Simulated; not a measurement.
The computed numbers are results of PBE, scalar-relativistic (no spin polarisation) in a plane-wave PAW code at 420 eV, 10×10×10 k-mesh, Gaussian smearing of 0.05 eV. The datasets are the program's generated set soft_2.

The calculation on RbXSe2, where X is one element, gave:

```
Space group                                           : R-3m (No. 166)
Conventional cell                                     : a = 4.169 Å, b = 4.169 Å, c = 23.929 Å, α = 90.00°, β = 90.00°, γ = 120.00°
Volume                                                : 30.01 Å³/atom
Band gap                                              : 1.99 eV
Smallest direct gap                                   : 2.55 eV
Bader charges                                         : Rb 0.77; X 1.86; Se -1.31 e
f electrons (orthogonalised atomic orbitals)          : X 14.00
Formation energy from the elements (0 K, uncorrected) : -1.68 eV/atom
Bulk modulus (Birch–Murnaghan)                        : 37 GPa
Pressure derivative B0′                               : 4.5
```

Sites: Rb on 3b, X on 3a, Se on 6c.

Task: Which element is X?
A. Yb
B. Ta
C. Hf
D. Lu

Result: D. X is Lu, so the compound is RbLuSe2.

The start was a prototype's sites filled with these elements; the Crystallography Open Database holds the compound in this structure.

Kohn–Sham gaps of semilocal functionals lie under measured ones, often by a third or more. For elements this heavy, spin–orbit coupling would shift levels and gaps; it isn't included here.

Wall time of the runs with 4 atoms in the input, where recorded: PBE fixed-volume relaxation (7 runs), 31 to 52 s each; PBE single point, 44 s. They ran on 2 threads of Intel Xeon 6975P-C (Granite Rapids). Launch command: `dft run input.yaml --threads 2 --pin off --max-ram 2662MiB --backend cpu --events-out ev --progress --plain --runs-dir out`. Each time covers all that its run computed. The hosts were shared, and the program was a development build.
